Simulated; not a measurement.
Theory: DFT PBE, scalar-relativistic, plane waves, PAW. Settings: cutoff 420 eV, Γ-centred meshes spaced at most about 0.3 Å⁻¹, and about 0.25 Å⁻¹ or finer for metals (2π included), Gaussian smearing. No spin polarisation.

Temperature and zero-point effects are left out.

Compare these two cells of Ca2Ti2N, each relaxed at this level.

A.

```yaml
crystal:
  lattice:
    - [3.28863, 0.00000, 0.00000]
    - [-1.64431, 2.84804, 0.00000]
    - [0.00000, 0.00000, 11.08825]
  atoms:
    - { symbol: Ca, position: [0.33333, 0.66667, 0.85027] }
    - { symbol: Ca, position: [0.66667, 0.33333, 0.14973] }
    - { symbol: Ti, position: [0.33333, 0.66667, 0.41100] }
    - { symbol: Ti, position: [0.66667, 0.33333, 0.58900] }
    - { symbol: N, position: [0.00000, 0.00000, 0.50000] }
```

B.

```yaml
crystal:
  lattice:
    - [3.27825, 0.00000, 0.00000]
    - [-1.63913, 2.83905, 0.00000]
    - [0.00000, 0.00000, 22.27837]
  atoms:
    - { symbol: Ca, position: [0.33333, 0.66667, 0.67412] }
    - { symbol: Ca, position: [0.66667, 0.33333, 0.32588] }
    - { symbol: Ca, position: [0.66667, 0.33333, 0.17412] }
    - { symbol: Ca, position: [0.33333, 0.66667, 0.82588] }
    - { symbol: Ti, position: [0.33333, 0.66667, 0.45563] }
    - { symbol: Ti, position: [0.66667, 0.33333, 0.54437] }
    - { symbol: Ti, position: [0.33333, 0.66667, 0.04437] }
    - { symbol: Ti, position: [0.66667, 0.33333, 0.95563] }
    - { symbol: N, position: [0.00000, 0.00000, 0.50000] }
    - { symbol: N, position: [0.00000, 0.00000, 0.00000] }
```

Question: Which would you expect to be lower, and how large is the difference?

Answer: A is lower, by 11 meV/atom. A has space group P-3m1 (No. 164), 20.8 Å³/atom and no gap on its mesh; B has space group P6_3/mmc (No. 194), 20.7 Å³/atom and no gap. In A, around Ca lie 6 Ca at 3.29 Å, 3 Ti at 3.46 Å and 3 Ca at 3.83 Å; around Ti lie 3 N at 2.14 Å, 3 Ti at 2.74 Å, 6 Ti at 3.29 Å and 3 Ca at 3.46 Å; N has 6 Ti at 2.14 Å. In B, Ca is surrounded by 7 Ca at 3.28–3.38 Å and 3 Ti at 3.46 Å; Ti has 3 N at 2.14 Å, 3 Ti at 2.74 Å, 6 Ti at 3.28 Å and 3 Ca at 3.46 Å; N has 6 Ti at 2.14 Å. Both come from invented guesses.

The k mesh leaves some 4 meV/atom of noise in the energy of each metallic cell. A magnetic state wasn't ruled out in cells without spin, among them P-3m1. Cells relaxed within their symmetry can be saddle points.
